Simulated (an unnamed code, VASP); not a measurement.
# Cross-check of ZrBr (linear Zr-Br chain) between VASP and the unnamed code

One calculation is typed for both programs; each brings its own data sets. How far apart do they land? The structure shown is the end of the unnamed-code relaxation below.

Method: plane waves, with VASP 6.6.1 beside it; PBE, in the unnamed code.

### Step 1. The starting structure

The cell holds 2 atoms: 1 Zr and 1 Br. Cell: a = 7.500 Å, b = 7.500 Å, c = 5.230 Å, α = 90.0°, β = 90.0°, γ = 90.0°. Vacuum lies along a and b. The structure's axis is c.

### Step 2. The unnamed code: relaxation, PBE

The unnamed code runs on its default PAW (the set named soft_2) files.

This run makes the geometry at which the two programs are then compared.

The input, input.yaml:

```yaml
crystal:
  lattice:
    - [7.5, 0.0, 0.0]
    - [0.0, 7.5, 0.0]
    - [0.0, 0.0, 5.723]
  atoms:
    - { symbol: Zr, position: [0.5, 0.5, 0.0], spin: 1.0 }
    - { symbol: Br, position: [0.5, 0.5, 0.5] }
magnetization:
  spin_polarized: true
kpoints:
  mp_grid: { grid: [1, 1, 14] }
scf:
  occupations: { method: fermi_dirac, width: 0.05 }
hamiltonian:
  xc: pbe
relax:
  cell: { fix: [a, b, alpha, beta, gamma] }
  max_steps: 60
```

On the command line:

```sh
$ dft run input.yaml --threads 4 --pin off --max-ram 8192MiB --backend cpu --events-out ev --progress --plain --runs-dir out
```

Numbers of over 12 decimals in the logs are rounded to 6 here.

The program printed:

```text
Engine: dft, x86_64-unknown-linux-gnu
Pseudopotentials: kind: paw
Pseudopotential: Zr, paw, valence charge 12, recommended cutoff 420 eV (normal), Zr.paw
Pseudopotential: Br, paw, valence charge 7, recommended cutoff 420 eV (normal), Br.paw
Functional definition: PBE
  parameter kappa = 0.804
  parameter beta = 0.066725
  exchange = pbe_x(kappa = kappa, mu = beta*pi^2/3)
  correlation = pbe_c(beta = beta)
Crystal: 2 atoms, lattice volume = 321.919 Å³
Basis set: ecut = 420 eV, 6275 PW (Γ), exchange–correlation on 108×108×80 points (8 copies of the dense FFT grid, shifted against one another)
Bands: 14, of which v1, the nominal top of the filled ones, is band 10 counted from 1 (9 counted from 0)
Symmetry: 16 space group operations
Space group: P4/mmm (ITA 123), of the structure as read, at distance tolerance 6.9e-5 Å
Magnetic group: BNS 123.339 (UNI 999), of the structure as read, at distance tolerance 6.9e-5 Å
k-points: 8 of 14
Non-local potential: Zr, projectors of the file, l = 0: 3, l = 1: 2, l = 2: 2, l = 3: 2
Non-local potential: Br, projectors of the file, l = 0: 2, l = 1: 2, l = 2: 2
PAW form: soft (Blöchl's): semilocal exchange-correlation on the pseudo side does not see the compensation charge
PAW one-centre angular grid: Zr, 590 points (default); XC on 64 Gauss nodes
PAW one-centre angular grid: Br, 110 points (default); XC on 64 Gauss nodes
Initial density: superposition of atomic densities (neutral atoms: chi_scale 0, normalization atom)
Starting moments: Σ|m| = 1 μB on 1 of 2 sites
Initial wavefunctions: pseudopotential atomic-orbital guess
Functional: x = pbe(κ = 0.804, μ = 0.219515), c = pbe(β = 0.066725)
iter 1 solved again at ethr=2.76e-3 eV; its pass at ethr=3.10e-3 eV (dr2=5.23e-1 eV) is discarded
SCF iter   1: F=—  HF=-6964.249678 eV  |F-HF|=—  |Δ(HF+E_count)|=         —  Δρ=6.52e-3 (↑5.38e-3 ↓6.52e-3)  dr2=5.26e-1  dr2_m=3.35e-2  M=1.502 μB ∫|m|=1.516 μB  β_m=0.30  ethr=2.76e-3  ⟨swp⟩=1.0  Hψ=1541  notcnv=0
Mixer restart at iter 1: flushing history
preconditioner: auto → LDOS  [metal: Δε(μ)=0.005 eV  Ē_g=4.182 eV  σ=0.050 eV  W_gap=0.03  n_scr=30 (ndim 8)  ℏωp=6.2 eV  f_vac=0.570  D(μ)=11.95/eV (n_scr^D=88)]
spin=Collinear: LDOS preconditioning applied to the charge; magnetization (m = ρ↑ − ρ↓) channel mixes plain (no charge-response kernel on spin).
SCF iter   2: F=—  HF=-6964.248432 eV  |F-HF|=—  |Δ(HF+E_count)|=   1.25e-3  Δρ=5.69e-3 (↑5.69e-3 ↓5.02e-3)  dr2=2.34e-1  dr2_m=4.37e-2  M=1.685 μB ∫|m|=1.705 μB  β_m=0.65  ethr=2.76e-3  ⟨swp⟩=1.0  Hψ=224  notcnv=0
SCF iter   3: F=—  HF=-6964.600841 eV  |F-HF|=—  |Δ(HF+E_count)|=         —  Δρ=8.22e-3 (↑8.22e-3 ↓5.47e-3)  dr2=1.94e-1  dr2_m=1.14e-1  M=2.918 μB ∫|m|=2.967 μB  β_m=0.65  ethr=1.23e-3  ⟨swp⟩=2.5  Hψ=502  notcnv=0
Mixer restart at iter 3: flushing history
SCF iter   4: F=—  HF=-6964.739252 eV  |F-HF|=—  |Δ(HF+E_count)|=   1.38e-1  Δρ=2.98e-3 (↑2.98e-3 ↓2.17e-3)  dr2=4.53e-2  dr2_m=1.40e-2  M=2.998 μB ∫|m|=3.059 μB  β_m=0.82  ethr=1.02e-3  ⟨swp⟩=2.4  Hψ=424  notcnv=0
SCF iter   5: F=—  HF=-6964.789431 eV  |F-HF|=—  |Δ(HF+E_count)|=   5.02e-2  Δρ=6.86e-4 (↑6.86e-4 ↓3.39e-4)  dr2=9.74e-4  dr2_m=4.81e-4  M=3.000 μB ∫|m|=3.080 μB  β_m=0.89  ethr=2.38e-4  ⟨swp⟩=2.6  Hψ=420  notcnv=0
SCF iter   6: F=—  HF=-6964.791122 eV  |F-HF|=—  |Δ(HF+E_count)|=   1.69e-3  Δρ=2.06e-4 (↑2.06e-4 ↓7.48e-5)  dr2=1.72e-4  dr2_m=3.91e-5  M=3.000 μB ∫|m|=3.083 μB  β_m=0.94  ethr=5.13e-6  ⟨swp⟩=2.2  Hψ=436  notcnv=0
SCF iter   7: F=—  HF=-6964.791559 eV  |F-HF|=—  |Δ(HF+E_count)|=   4.37e-4  Δρ=1.15e-4 (↑1.15e-4 ↓2.54e-5)  dr2=3.69e-5  dr2_m=1.03e-5  M=3.000 μB ∫|m|=3.084 μB  β_m=0.97  ethr=9.04e-7  ⟨swp⟩=2.0  Hψ=375  notcnv=0
SCF iter   8: F=—  HF=-6964.791574 eV  |F-HF|=—  |Δ(HF+E_count)|=   1.47e-5  Δρ=3.19e-5 (↑3.19e-5 ↓1.92e-5)  dr2=6.60e-6  dr2_m=6.72e-7  M=3.000 μB ∫|m|=3.084 μB  β_m=0.99  ethr=1.94e-7  ⟨swp⟩=2.0  Hψ=384  notcnv=0
SCF iter   9: F=—  HF=-6964.791583 eV  |F-HF|=—  |Δ(HF+E_count)|=   8.94e-6  Δρ=1.48e-5 (↑1.48e-5 ↓6.85e-6)  dr2=1.42e-6  dr2_m=1.62e-7  M=3.000 μB ∫|m|=3.084 μB  β_m=0.95  ethr=3.47e-8  ⟨swp⟩=2.2  Hψ=364  notcnv=0
SCF iter  10: F=—  HF=-6964.791583 eV  |F-HF|=—  |Δ(HF+E_count)|=   7.80e-7  Δρ=5.77e-6 (↑5.77e-6 ↓1.34e-6)  dr2=1.03e-7  dr2_m=2.48e-8  M=3.000 μB ∫|m|=3.084 μB  β_m=0.97  ethr=7.47e-9  ⟨swp⟩=2.2  Hψ=368  notcnv=0
SCF iter  11: F=—  HF=-6964.791583 eV  |F-HF|=—  |Δ(HF+E_count)|=   1.38e-7  Δρ=8.83e-7 (↑8.83e-7 ↓4.52e-7)  dr2=2.81e-9  dr2_m=4.95e-10  M=3.000 μB ∫|m|=3.084 μB  β_m=0.95  ethr=5.44e-10  ⟨swp⟩=2.0  Hψ=368  notcnv=0
SCF iter  12: F=-6964.791583 eV  HF=-6964.791583 eV  |F-HF|=5.09e-11  |Δ(HF+E_count)|=   5.79e-9  Δρ=2.45e-7 (↑2.45e-7 ↓1.04e-7)  dr2=2.53e-10  dr2_m=3.48e-11  M=3.000 μB ∫|m|=3.084 μB  ethr=1.48e-11  ⟨swp⟩=1.0  Hψ=672  notcnv=0
SCF 1 converged in 12 iterations: F = -6964.791583 eV  dr2 = 2.53e-10
[...]
spin=Collinear: Resta preconditioning applied to the charge; magnetization (m = ρ↑ − ρ↓) channel mixes plain (no charge-response kernel on spin).
SCF iter   2: F=—  HF=-6965.099450 eV  |F-HF|=—  |Δ(HF+E_count)|=   1.39e-3  Δρ=2.14e-4 (↑2.14e-4 ↓1.17e-4)  dr2=3.48e-4  dr2_m=3.19e-5  M=3.000 μB ∫|m|=3.080 μB  β_m=0.63  ethr=1.43e-5  ⟨swp⟩=2.2  Hψ=387  notcnv=0
SCF iter   3: F=—  HF=-6965.099528 eV  |F-HF|=—  |Δ(HF+E_count)|=   7.81e-5  Δρ=5.48e-5 (↑5.48e-5 ↓2.82e-5)  dr2=1.24e-5  dr2_m=2.79e-6  M=3.000 μB ∫|m|=3.079 μB  β_m=0.73  ethr=1.83e-6  ⟨swp⟩=2.2  Hψ=372  notcnv=0
SCF iter   4: F=—  HF=-6965.099552 eV  |F-HF|=—  |Δ(HF+E_count)|=   2.38e-5  Δρ=1.99e-5 (↑1.99e-5 ↓9.47e-6)  dr2=2.01e-6  dr2_m=2.84e-7  M=3.000 μB ∫|m|=3.078 μB  β_m=0.87  ethr=6.54e-8  ⟨swp⟩=2.5  Hψ=356  notcnv=0
SCF iter   5: F=—  HF=-6965.099558 eV  |F-HF|=—  |Δ(HF+E_count)|=   6.46e-6  Δρ=7.53e-6 (↑7.53e-6 ↓2.12e-6)  dr2=1.50e-7  dr2_m=3.54e-8  M=3.000 μB ∫|m|=3.078 μB  β_m=0.93  ethr=1.06e-8  ⟨swp⟩=2.2  Hψ=365  notcnv=0
SCF iter   6: F=-6965.099559 eV  HF=-6965.099558 eV  |F-HF|=7.44e-9  |Δ(HF+E_count)|=   2.46e-7  Δρ=2.62e-6 (↑2.62e-6 ↓4.43e-7)  dr2=2.08e-8  dr2_m=4.29e-9  M=3.000 μB ∫|m|=3.078 μB  ethr=7.92e-10  ⟨swp⟩=2.6  Hψ=885  notcnv=0
SCF 4 converged in 6 iterations: F = -6965.099559 eV  dr2 = 2.08e-8
relax step   4: F+E_penalty+E_count = -6965.09955850 eV  Δ(F+E_penalty+E_count) = -7.331e-3 eV  max|allowed force component| = 2.761e-30 eV/Å  Δτ_max = 0.0000 Å  P = -0.197 GPa  Ω = 295.118 Å³  energy of the carried Pulay correction = +4.670e-4 eV  fix = [a, b, alpha, beta, gamma]  reactions: a -0.211, b -0.211 GPa  (6 SCF iters, dr2 threshold 2.00e-7 eV, accepted)
[...]
relax step   5: F+E_penalty+E_count = -6965.10008692 eV  Δ(F+E_penalty+E_count) = -5.284e-4 eV  max|allowed force component| = 2.288e-29 eV/Å  Δτ_max = 0.0000 Å  P = -0.143 GPa  Ω = 294.195 Å³  energy of the carried Pulay correction = +4.836e-4 eV  fix = [a, b, alpha, beta, gamma]  reactions: a -0.212, b -0.212 GPa  (6 SCF iters, dr2 threshold 7.31e-8 eV, accepted)
[...]
relax step   6: F+E_penalty+E_count = -6965.09968596 eV  Δ(F+E_penalty+E_count) = +4.010e-4 eV  max|allowed force component| = 2.564e-29 eV/Å  Δτ_max = 0.0000 Å  P = -0.143 GPa  Ω = 294.195 Å³  fix = [a, b, alpha, beta, gamma]  reactions: a -0.212, b -0.212 GPa  stress off target by 6.49e-3 GPa on what of the cell is left free  SCF on the basis re-selected at this cell (its energy is not comparable with the rows above)  (6 SCF iters)
basis re-selected at this cell: Δ(F+E_penalty+E_count) = +4.010e-4 eV, ΔP = -0.000 GPa vs the last step (what re-selecting the basis moved, of the pressure what is left beyond the Pulay correction that the steps carried, after the strain that the cell walked since its last selection, with what the two solves' SCF thresholds leave and, on support functions, any second-order correction that the steps lacked; it is no measure of the basis error at this ecutwfc). The dense FFT grid was sized anew with the basis: this SCF ran on 54×54×36 points, the steps before it on 54×54×40, so part of this shift can come from that change (see relax.cell in the input reference). [rest of the remark cut]
SCF converged after 6 iterations
Magnetization: 2.9998 μB (10.9999 up, 8.0001 down)
Absolute magnetization: 3.0776 μB (∫|ρ↑−ρ↓|, with the PAW one-centre terms)
Spin contamination: 0.0076 ħ² per cell (⟨S²⟩ above its minimum at these occupations)
Per-site moments (μB) at R_I (Å): [(1.303174, 1.078716), (-0.025778, 1.078716)]
Free energy (F): -6965.099686 eV
Harris-Foulkes:  -6965.099686 eV  (|F-HF|=1.82e-12)
Internal energy: -6965.078634 eV  (E = F + TS)
E sigma→0 (E₀):  -6965.089160 eV
Entropy (-TS):   -0.021051 eV (-10.526 meV/atom)
Fermi energy:    -0.891575 eV
--- Per-component energies (eV) ---
  E_band       = -349.441714
  E_kinetic    = 464.828116
  E_local      = -2496.810000  (includes V_loc(G=0)·N_el)
  E_nonlocal   = 153.885938
  E_hartree    = 956.083714
  E_xc         = -422.977312
  E_vxc        = -290.212467  (∫ρ·V_xc dr)
  E_paw        = -5201.827592  (= ΣΔE_a)
  E_vpaw       = -93.300788  (= ΣTr[D̂ρ^β])
  E_aug_tail   = 0.000027  (compensation charges beyond the density's cutoff)
  E_ewald      = -418.261526
  E_smearing   = -0.021051  (= −TS)
  E_closure    = 0.000000  (closes the sum)
  Σ components = -6965.099686   (vs F -6965.099686, Δ=0.00e0)
--- Forces (eV/Å), atoms counted from 1 ---
  atom   1  Zr    -0.00000000    -0.00000000    -0.00000000
  atom   2  Br    -0.00000000    -0.00000000     0.00000000
  max |Σ_I F_I| component: 6.23e-29 eV/Å
--- Stress (GPa, compression-positive) ---
       -0.211815       0.000000      -0.000000
        0.000000      -0.211815       0.000000
       -0.000000       0.000000      -0.006492
  P = ⅓ Tr σ = -0.1434 GPa (-1.434 kbar)
--- Relaxed structure (5 steps of the walk, 5 accepted, 1 SCFs on fresh bases) ---
  F+E_penalty+E_count = -6965.09968596 eV   max|allowed force component| = 2.564e-29 eV/Å   (the final SCF, on the basis selected at the relaxed cell)
  cell:  # Å, volume = 294.1954 Å³
    - [7.5, 0.0, 0.0]
    - [0.0, 7.5, 0.0]
    - [0.0, 0.0, 5.230140]
  atoms:
    - { symbol: Zr, position: [0.5, 0.5, 0.0] }
    - { symbol: Br, position: [0.5, 0.5, 0.500000] }
```

Run time: 6 s. Hardware: 4 threads of Intel Xeon Platinum 8488C (Sapphire Rapids), shared host; peak memory 0.66 GiB.

Reading the cycles: dr2 is the Hartree energy of the density residual (eV), the measure of convergence; HF is the Harris–Foulkes estimate of the energy, which meets the free energy F at convergence.

[end of part 1 of 2]

[Lines on the potential files, build, host, timing and source positions are cut from VASP's logs without a mark.]

[Logs are printed without paths, hosts, clocks, repeated set-up lines and the standing remarks that a program may print on its own settings, such as how far it seeks lower states.]

[Hosts, paths, dates, database ids (printed as entryN), source tags and the programs' standing remarks are cut or masked in the printed files.]

[VASP runs that did not converge can be left out without a line of their own.]
